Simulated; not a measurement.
The system is GePd.

```
Ge Pd
1.0
     3.17167    0.00000    0.00000
     0.00000    3.17167    0.00000
     0.00000    0.00000    3.17167
Ge Pd
1 1
Direct
  0.00000 0.00000 0.00000
  0.50000 0.50000 0.50000
```

The cell was built by a generator and needn't be a form met in nature.

Base run:

* Program: an electronic-structure code
* Functional: r2SCAN
* Potentials or basis: built-in PAW
* Cutoff: 500 eV (not typed: the program's choice for these potentials)
* k mesh: 8 × 8 × 8
* Occupations: fermi-dirac, width 0.05 eV
* Spin: no spin polarisation
* Hubbard terms: Pd d U = 3 eV

Its results: band gap on the k mesh none (metal or under the smearing width); pressure -2.6 GPa.

Question: The run is repeated on the same cell with these changes: hubbard terms from Pd d U = 3 eV to Pd d U = 6 eV. What comes out?

Answer: Band gap on the k mesh none (metal or under the smearing width); pressure -1.1 GPa.

Caveats: U without spin polarisation on a metal has little footing; the PAW data sets come from PBE, with cores solved anew for the run's functional, which leaves a small shift of forces and pressure; the U is typed as a test and isn't derived for this compound; the density of states is complete only up to the lowest level of the last band computed.

Two timed runs behind this (inputs of 2 atoms) took 5.1 s of wall time each, on 2 threads of Intel Xeon Platinum 8259CL (Skylake/Cascade Lake). Launch command: `dft run input.yaml --threads 2 --pin off --max-ram 5632MiB --backend cpu --events-out ev --progress --plain --runs-dir out`. The hosts were shared, and the program was a development build.
